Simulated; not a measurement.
Theory: DFT PBE, scalar-relativistic, plane waves, PAW. Settings: cutoff 420 eV, Γ-centred meshes spaced at most about 0.3 Å⁻¹, and about 0.25 Å⁻¹ or finer for metals (2π included), Gaussian smearing. No spin polarisation.

These are static total energies at zero pressure.

Compare these two cells of BiSbTe2S, each relaxed at this level.

A.

```yaml
crystal:
  lattice:
    - [4.19912, 0.00000, 0.00000]
    - [-2.09956, 3.63655, 0.00000]
    - [0.00000, 0.00000, 10.01050]
  atoms:
    - { symbol: Sb, position: [0.00000, 0.00000, 0.35104] }
    - { symbol: Bi, position: [0.66667, 0.33333, 0.63991] }
    - { symbol: Te, position: [0.00000, 0.00000, 0.82343] }
    - { symbol: Te, position: [0.66667, 0.33333, 0.17695] }
    - { symbol: S, position: [0.33333, 0.66667, 0.00866] }
```

B.

```yaml
crystal:
  lattice:
    - [4.63917, 0.00000, 0.00000]
    - [-2.31959, 4.01764, 0.00000]
    - [0.00000, 0.00000, 11.48908]
  atoms:
    - { symbol: Sb, position: [0.00000, 0.00000, 0.00000] }
    - { symbol: Bi, position: [0.00000, 0.00000, 0.50000] }
    - { symbol: Te, position: [0.00000, 0.00000, 0.25837] }
    - { symbol: Te, position: [0.00000, 0.00000, 0.74163] }
    - { symbol: S, position: [0.33333, 0.66667, 0.00000] }
```

**Question.** Which would you expect to be lower, and how large is the difference?

**Answer.** A is lower, by 0.35 eV/atom. A has space group P3m1 (No. 156), 30.6 Å³/atom and a gap of 0.07 eV on its mesh; B has space group P-6m2 (No. 187), 42.8 Å³/atom and no gap. Counting S or Te atoms around Bi and Sb (for each partner element, those within 1.25 times its shortest distance or 1.15 times the sum of covalent radii, where it is the nearest in units of that sum or under 1.3), A has Bi 3, Sb 3 and B has Bi 2, Sb 5. Even the lower one lies +0.07 eV/atom against the reference forms of the elements (uncorrected), so neither is stable at this level. Both come from invented guesses.

Weakly bound directions are ill-defined at this level, which has no dispersion term (P3m1), and this can change margins and order among such cells. Spin–orbit coupling, which can matter for Bi, Sb and Te, is left out. The zero gap of P-6m2 may come from the functional, which often closes small gaps. Cells relaxed within their symmetry can be saddle points.
